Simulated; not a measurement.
## As2O5, before and after

A trial structure of As2O5 was built thus: 5-connected net, bridging atoms on its edges (P6_222, No. 180). Lengths were set from tabulated atomic sizes, so they are only a guess.

start.cif

```cif
data_structure
_symmetry_space_group_name_H-M 'P 1'
_symmetry_Int_Tables_number 1
_cell_length_a 5.9251
_cell_length_b 5.9251
_cell_length_c 9.6856
_cell_angle_alpha 90.000
_cell_angle_beta 90.000
_cell_angle_gamma 120.000
_cell_volume 294.48
loop_
_atom_site_label
_atom_site_type_symbol
_atom_site_fract_x
_atom_site_fract_y
_atom_site_fract_z
_atom_site_occupancy
As1 As 0.16208 0.83792 0.83333 1
As2 As 0.16208 0.32416 0.50000 1
As3 As 0.67584 0.83792 0.16667 1
As4 As 0.83792 0.16208 0.83333 1
As5 As 0.83792 0.67584 0.50000 1
As6 As 0.32416 0.16208 0.16667 1
O1 O 0.00000 0.50000 0.83333 1
O2 O 0.00000 0.00000 0.83333 1
O3 O 0.50000 0.00000 0.83333 1
O4 O 0.00000 0.75688 0.66667 1
O5 O 0.24312 0.00000 0.00000 1
O6 O 0.00000 0.24312 0.66667 1
O7 O 0.00000 0.00000 0.50000 1
O8 O 0.00000 0.50000 0.50000 1
O9 O 0.50000 0.50000 0.50000 1
O10 O 0.24312 0.24312 0.33333 1
O11 O 0.75688 0.00000 0.00000 1
O12 O 0.75688 0.75688 0.33333 1
O13 O 0.50000 0.50000 0.16667 1
O14 O 0.50000 0.00000 0.16667 1
O15 O 0.00000 0.00000 0.16667 1
```

Method: DFT PBE, scalar-relativistic, plane waves, PAW. Cutoff 420 eV, Gaussian smearing, Γ-centred meshes. Cell and atoms relax first on a coarse mesh and then on a finer one. In between, the cell is made exact in the group found at 0.06 Å. In metals the finer mesh still leaves noise of several meV/atom or more. The steps can't lower the symmetry of their start. No spin polarisation.

end.cif

```cif
data_structure
_symmetry_space_group_name_H-M 'P 1'
_symmetry_Int_Tables_number 1
_cell_length_a 5.8734
_cell_length_b 5.8734
_cell_length_c 9.4311
_cell_angle_alpha 90.000
_cell_angle_beta 90.000
_cell_angle_gamma 120.000
_cell_volume 281.76
loop_
_atom_site_label
_atom_site_type_symbol
_atom_site_fract_x
_atom_site_fract_y
_atom_site_fract_z
_atom_site_occupancy
As1 As 0.16901 0.83099 0.83333 1
As2 As 0.16901 0.33802 0.50000 1
As3 As 0.66198 0.83099 0.16667 1
As4 As 0.83099 0.16901 0.83333 1
As5 As 0.83099 0.66198 0.50000 1
As6 As 0.33802 0.16901 0.16667 1
O1 O 0.00000 0.50000 0.91761 1
O2 O 0.00000 0.00000 0.83333 1
O3 O 0.50000 0.00000 0.74905 1
O4 O 0.00000 0.68890 0.66667 1
O5 O 0.31110 0.00000 0.00000 1
O6 O 0.00000 0.31110 0.66667 1
O7 O 0.00000 0.00000 0.50000 1
O8 O 0.00000 0.50000 0.41572 1
O9 O 0.50000 0.50000 0.58428 1
O10 O 0.31110 0.31110 0.33333 1
O11 O 0.68890 0.00000 0.00000 1
O12 O 0.68890 0.68890 0.33333 1
O13 O 0.50000 0.50000 0.08239 1
O14 O 0.50000 0.00000 0.25095 1
O15 O 0.00000 0.00000 0.16667 1
```

The symmetry stays P6_222 (No. 180). The volume per atom shrinks by 4.3 %, from 14.0 to 13.4 Å³. The shortest distance goes from 1.66 Å (As–O) to 1.72 Å (As–O). The energy falls by about 0.64 eV/atom (the start's value is from the coarse mesh).

```yaml
Volume_per_atom: 13.42 Å³
Density: 4.06 g/cm³
Formation_energy: −0.65 eV/atom
Gap_on_the_6×6×4_mesh_of_the_21-atom_cell: 0 eV (a metal)
```

Energies over the elements count from the elements' standard structures at the same level (O₂ as a molecule), with no fitted energy shifts.

The last run used Gaussian smearing of 0.10 eV. The reference form of As is held partly by dispersion forces, which this level lacks. A structure relaxed within its symmetry needn't be a true minimum. In all, the 3 runs took 13 min on 1 thread of Arm Neoverse V1, with other jobs on the host. Another cell of As2O5 relaxed alike, in Amm2, lies 257 meV/atom lower, so this cell isn't the stable form at this level.
